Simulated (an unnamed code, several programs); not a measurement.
Cd₂SeO, ordered on the zincblende lattice (R3m) with 4 atoms a cell, relaxed with PBE in the unnamed code (plane waves, PAW): the symmetry is R3m (No. 160, trigonal); a = 3.964 Å, c = 20.005 Å in the conventional setting, 22.68 Å³ an atom. O is surrounded by 4 Cd at 2.20–2.36 Å; Se is surrounded by 4 Cd at 2.60–2.67 Å; Cd is surrounded by 3 O at 2.36 Å and 1 Se at 2.67 Å; Cd is surrounded by 1 O at 2.20 Å and 3 Se at 2.60 Å. The cell was then scaled with its shape and fractional coordinates held, which makes it stiffer than a relaxed compression. The structure was generated, not taken from experiment, and needn't be the ground state; spin polarisation is off.

| V (Å³/atom) | E (meV/atom) |
| --- | --- |
| 21.320 | 17.96 |
| 22.681 | 0.00 |
| 23.362 | 3.72 |
| 24.042 | 14.12 |

Q: Pass a cubic E = c₀ + c₁u + c₂u² + c₃u³, with u = V − 22.851 Å³, through these points.

A: c₀ = 0.23, c₁ = +2.775, c₂ = 8.301, c₃ = -0.7030 (meV and Å³).

Q: Where is the minimum, and what bulk modulus follows?

A: dE/du = 0 at u = -0.164, so V₀ = 22.69 Å³. B = V₀ d²E/dV² = 22.69 × (2c₂ + 6c₃u) = 22.69 × 17.292 = 392 meV/Å³, and 1 meV/Å³ is 0.16022 GPa: 63 GPa. A third-order Birch-Murnaghan fit to all five points gives 22.68 Å³ and 62 GPa.

Q: Predict the energy and the pressure at the withheld volume, 22.001 Å³.

A: With u = -0.850: E ≈ 4.30 meV and P = −dE/dV ≈ +2.06 GPa. The run gives 4.25 meV and, from its stress, +2.05 GPa.

Timing: 5 of the runs behind this (PBE single point; inputs of 4 atoms) took 2.7 to 3.1 s of wall time each (median 2.9 s), on 2 threads of AMD EPYC 7R13 (Zen 3). Launch command: `dft run input.yaml --threads 2 --pin off --max-ram 2764MiB --backend cpu --events-out ev --progress --plain --runs-dir out`. The hosts were shared with other jobs. The unnamed code was a development build.
